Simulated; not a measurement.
Cs3BrO at 0.4 GPa (stress–strain coefficients): relaxed-ion elastic tensor

Level of theory: DFT PBEsol, scalar-relativistic, plane waves, PAW. Settings: 420 eV plane-wave cutoff, Γ-centred 6×6×6 mesh, fixed occupations. No spin polarisation.

The cell is fixed (symmetry leaves no force on the atoms) and stands under 0.4 GPa:
```
CELL_PARAMETERS angstrom
5.66520 0.00000 0.00000
0.00000 5.66520 0.00000
0.00000 0.00000 5.66520
ATOMIC_POSITIONS crystal
Br 0.00000 0.00000 0.00000
O 0.50000 0.50000 0.50000
Cs 0.50000 0.50000 0.00000
Cs 0.50000 0.00000 0.50000
Cs 0.00000 0.50000 0.50000
```

The cell is the ideal cubic antiperovskite prototype; whether it is the stable structure of this composition wasn't checked.

(1) Give the relaxed-ion elastic constants (GPa, Voigt order xx yy zz yz xz xy, on the axes of the cell above).

(2) Is the crystal stable against homogeneous strain?

(3) And the moduli of a polycrystal (Hill averages)?

Answers

(1)
C11 = 39.9, C12 = 8.9, C13 = 8.9, C22 = 39.9, C23 = 8.9, C33 = 39.9, C44 = 6.6, C55 = 6.6, C66 = 6.6 GPa; the others vanish.

(2) Yes: the least eigenvalue of the tensor is 6.6 GPa.

(3) B = 19 GPa, G = 9 GPa, E = 24 GPa, ν = 0.29.

The PBEsol elastic-constant run behind this (5 atoms in its input) took 2.2 min (wall time) on one thread (processor not recorded). Launch command: `dft run input.yaml --threads 1 --pin off --max-ram 1228MiB --backend cpu --events-out ev --progress --plain --runs-dir out`. The program was a development build.
